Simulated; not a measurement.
**Notes on RbYSe2**

```yaml
crystal:
  lattice:
    - [4.13653, 0.00000, 0.00000]
    - [-2.06826, 3.58234, 0.00000]
    - [-2.06826, 1.19411, 7.78222]
  atoms:
    - { symbol: Y, position: [0.50000, 0.50000, 0.50000] }
    - { symbol: Rb, position: [0.00000, 0.00000, 0.00000] }
    - { symbol: Se, position: [0.23090, 0.76910, 0.69270] }
    - { symbol: Se, position: [0.76910, 0.23090, 0.30730] }
```

Method: r2SCAN, no spin polarisation; PAW, plane waves to 500 eV, 7×7×7 Γ-centred mesh, fermi-dirac occupations (width 0.1 eV), atoms fixed.

Which atom feels the largest force, and which way?

The largest is on Se3 (and as large on other atoms): 0.58 eV/Å, components (0.00, 0.00, 0.58). It makes 122° with the line to a nearest neighbour, Y1 at 2.82 Å.

What do density and ELF say about some of the short contacts?

Y–Se at 2.82 Å: least valence density 0.28 e/Å³ and ELF 0.25 there. Rb–Se at 3.38 Å: least valence density 0.09 e/Å³ and ELF 0.05 there, a closed-shell (ionic or weak) contact. These are pseudo-fields; inside the PAW spheres they differ from the all-electron ones.

Is the cell too large or too small?

The pressure is 3.9 GPa (compression positive), so with the atoms held at these fractions the cell would first expand.

Give the Bader charges.

Bader charges in e: Rb +0.78, Y +1.96, Se -1.37. In the mean Y gives up most and Se takes most.

Which orbitals make up the band edges?

Within 0.7 eV of the edges, the states project mainly on Se p (94 %) below the gap and on Y d (73 %) above it.

What is the band gap?

The gap is 2.30 eV, indirect (the least direct gap found is 3.09 eV). A semilocal functional usually gives too small a gap.

Origin: a known structure type with other elements, at an estimated volume, so it need not be a known compound.

Time and hardware: the run behind this (4 atoms in its input) took 31 s of wall time on one thread (processor not recorded). The program was a development build.
